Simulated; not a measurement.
The elements of this relaxed trial crystal are hidden behind letters.

```
lattice vectors (Å)
   2.9229    0.0000    0.0000
  -1.4614    2.5313    0.0000
   0.0000    0.0000   10.0276
fractional positions
X 0.3333 0.6667 0.6426
X 0.6667 0.3333 0.7203
X 0.3333 0.6667 0.3574
X 0.6667 0.3333 0.2797
X 0.6667 0.3333 0.0000
Z 0.3333 0.6667 0.1406
Z 0.3333 0.6667 0.8594
Z 0.6667 0.3333 0.5000
```

These are results of an electronic-structure code, DFT PBE, scalar-relativistic, plane waves, PAW, not measurements. Settings of the last relaxation (8-atom cell): 420 eV, 12×12×4 k points, Gaussian smearing of 0.10 eV, no spin polarisation.

| Quantity | Value |
| --- | --- |
| Space group | P-6m2 (No. 187) |
| Conventional cell | a = 2.923 Å, c = 10.028 Å |
| Volume per atom | 9.27 Å³ |
| Density | 8.00 g/cm³ |
| Energy over the elements | −0.31 eV/atom |
| Gap on the 12×12×4 mesh of the 8-atom cell | 0 eV (a metal) |

Energies are uncorrected and count from the elements' standard states at the same level.

Question: X is a p-block element of period 2 and Z is a d-block element of period 5. Which elements are they?

Answer: X = B, Z = Ru, so the formula is B5Ru3. Density times volume gives a mean mass of 8.00 × 9.27/1.6605 = 44.7 u per atom, and this set has 44.7 u. Around B on a site of symmetry 3m lie 3 B at 1.86 Å and 4 Ru at 2.17–2.21 Å; B on a second site of symmetry 3m has 3 B at 1.86 Å and 4 Ru at 2.19–2.21 Å; Ru on a site of symmetry 3m has 7 B at 2.17–2.20 Å; 2 more sites not described. Other sets within the hints have nearly the same mass, so mass alone doesn't settle it; this one was computed.

A later test with randomly moved atoms came back to the same energy, though modes that don't fit the test's cell weren't probed.

Wall-clock times with 8 atoms in the input, where recorded: PBE single point, 17 s; PBE cell relaxation (2 runs), 25 s to 1.8 min each. They ran on one thread of Arm Neoverse V2. Launch command: `dft run input.yaml --threads 1 --pin off --max-ram 2560MiB --backend cpu --events-out ev --progress --plain --runs-dir out`. This isn't a like-for-like benchmark. The hosts were shared with other jobs. The program was a development build.
